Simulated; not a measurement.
## Li2VO2: single point with the program

System: Li2VO2, 5 atoms in the cell.

Input (lattice in Å, positions in fractions of it; a bare `kind: paw` takes the build's default datasets)
```yaml
crystal:
  lattice:
    - [3.220902, -0.014962, -0.05684]
    - [-1.623408, 2.786618, 0.040855]
    - [-0.093575, 0.023637, 5.284023]
  atoms:
    - { symbol: V, position: [0.347529, 0.317206, 0.792482], spin: 3.0 }
    - { symbol: O, position: [0.655005, 0.922678, 1.017507] }
    - { symbol: O, position: [1.014753, 0.604682, 1.566252] }
    - { symbol: Li, position: [0.685764, 0.938136, 1.436818] }
    - { symbol: Li, position: [0.97598, 0.613188, 1.162665] }
kpoints:
  mp_grid: { grid: [3, 3, 2] }
hamiltonian:
  xc: pbe
  pseudopotentials: { kind: paw }
  hubbard: { sites: [{ species: V, l: d, u_eff: 3.25 }] }
scf:
  occupations: { method: fermi_dirac, width: 0.15 }
output:
  forces: true
  stress: true
  eigenvalues: true
magnetization:
  spin_polarized: true
```

Method: PBE+U, plane waves, PAW datasets (generated soft set 1).

What the run gave

- Plane-wave cutoff used: 420 eV
- Pressure: 1.17 GPa
- Largest force: 1.709 eV/Å on V1
- Smearing term TS: 0.2 meV/atom
- Net moment: 3.00 μB
- Gap on the mesh: 1.89 eV
- Valence electrons: 31
- Irreducible k-points: 10
- CPU time: roughly 8 core-seconds on a shared host

| atom | Fx (eV/Å) | Fy (eV/Å) | Fz (eV/Å) | moment (μB) |
| --- | --- | --- | --- | --- |
| V1 | 0.621 | -1.577 | 0.224 | 2.18 |
| O2 | -0.125 | 1.028 | 1.066 | 0.01 |
| O3 | -0.677 | 0.526 | -1.044 | 0.02 |
| Li4 | -0.257 | 0.114 | 0.016 | 0.01 |
| Li5 | 0.439 | -0.092 | -0.258 | 0.00 |
Site moments are counted near each atom and needn't add up to the net moment.

Stress tensor in GPa, compression positive:
```
 0.83 -0.48  4.80
-0.48  2.17  0.36
 4.80  0.36  0.51
```

The stress includes the program's correction for the finite plane-wave basis.

The k-mesh is coarse, so these values belong to this mesh and can lie far from the converged ones. A gap read on the mesh is an upper bound of this method's gap, since the mesh can miss a band edge. The cell is a model and need not be the structure known for this compound. With open shells the self-consistent state may not be the lowest one. Semilocal functionals give gaps that mostly lie well below measured ones.
